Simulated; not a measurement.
## Quasiparticle levels of OsO2 (Fm-3m)

These are results of G0W0@PBE, full frequency by contour deformation, hard PAW set made for 700 eV-dev, not measurements.

The input was:

```json
{
 "crystal": {"lattice": [[0.0, 2.425, 2.425], [2.425, 0.0, 2.425], [2.425, 2.425, 0.0]], "atoms": [{"symbol": "Os", "position": [0.0, 0.0, 0.0]}, {"symbol": "O", "position": [0.25, 0.25, 0.25]}, {"symbol": "O", "position": [0.75, 0.75, 0.75]}]},
 "basis": {"precision": "f64", "xc_grid": 2, "ecutwfc": 700, "ecutrho_ratio": 4},
 "kpoints": {"mp_grid": {"grid": [4, 4, 4], "shift": [0, 0, 0]}},
 "hamiltonian": {"xc": "pbe", "dispersion": "none", "pseudopotentials": {"kind": "paw", "paw": {"O": "pseudopotentials/O.paw", "Os": "pseudopotentials/Os.paw"}}},
 "magnetization": {"spin_polarized": false},
 "scf": {"lower_state_search": "off", "max_iter": 200, "occupations": {"method": "fixed"}, "convergence": {"dr2_threshold": "1e-10 eV"}},
 "output": {},
 "gw": {"n_empty_bands": 184, "ecut_chi": 200, "ecutfock_ratio": 2, "qp_bands": ["v1", "c1"], "screening": {"model": "contour_deformation"}}
}
```

Levels count from the highest filled Kohn-Sham level listed; ε_QP = ε_KS + Z(Σ − Vxc). VB is the top filled band, CB the lowest empty one. Points in brackets are given in fractions of the reciprocal vectors. A dash marks a part that wasn't solved.

```
                  k  band  ε_KS (eV)  Σx − Vxc (eV)  Σc (eV)     Z  ε_QP (eV)
                  Γ    VB      -1.66          -4.76        –     –          –
                  Γ    CB       4.43           5.55        –     –          –
(0.25, -0.5, -0.25)    VB       0.00          -4.15     3.54  0.73      -0.45
       (0, 0, -0.5)    CB       0.99           5.81    -5.22  0.74       1.42
```

The gap (from k = (0.25, -0.5, -0.25) to k = (0, 0, -0.5)) opens from 0.99 eV to 1.87 eV.

Electronic (ion-clamped) dielectric constant on this mesh, from the head of the inverse dielectric matrix: 14.3.

The cell is a model at fixed atoms and needn't be the relaxed known crystal. Open d or f shells are treated without spin polarisation, so the state needn't be the lowest. Spin-orbit coupling is left out. The mesh is coarse, so these are values at the stated settings, not converged ones. Band sums or response are cut, so the gap isn't at its basis limit. The gap is read on the mesh, and the crystal's band edges can lie off it. Meshes this coarse can overestimate the dielectric constant by a tenth and more.
